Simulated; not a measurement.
# MgZn2O3 (Cmc2_1) at 2 levels of theory

One geometry, relaxed with PBE; plane waves with PAW potentials, scalar-relativistic. No spin polarisation. Gaps are the least over mesh and band path; pressure is positive in compression.

```cif
data_structure
_symmetry_space_group_name_H-M 'Cmc2_1'
_symmetry_Int_Tables_number 36
_cell_length_a 9.8472
_cell_length_b 5.6854
_cell_length_c 5.2621
_cell_angle_alpha 90.000
_cell_angle_beta 90.000
_cell_angle_gamma 90.000
_cell_volume 294.60
loop_
_atom_site_label
_atom_site_type_symbol
_atom_site_symmetry_multiplicity
_atom_site_Wyckoff_symbol
_atom_site_fract_x
_atom_site_fract_y
_atom_site_fract_z
_atom_site_occupancy
Mg1 Mg 4 a 0.50000 0.83145 0.49888 1
Zn1 Zn 8 b 0.33335 0.66796 0.00153 1
O1 O 8 b 0.33430 0.66648 0.61904 1
O2 O 4 a 0.50000 0.83720 0.11997 1
```

```
level  cutoff (eV)  k mesh  gap (eV)  pressure (GPa)
  PBE          420   6×6×6      1.62             0.0
```

Q: What comes out on the same cell with r2SCAN?

A:
```
 level  cutoff (eV)  k mesh  gap (eV)  pressure (GPa)
r2SCAN          500   6×6×6      2.09            -5.1
```

The cell was found from a proposed guess, not taken from experiment.

Wall times with 12 atoms in the input, where recorded: PBE cell relaxation (2 runs), 36 s to 4.8 min each; PBE single point, 5.3 min; r2SCAN single point, 7.4 min. They ran on one thread of Intel Xeon Platinum 8259CL (Skylake/Cascade Lake). This isn't a like-for-like benchmark. The hosts were shared, and the program was a development build.
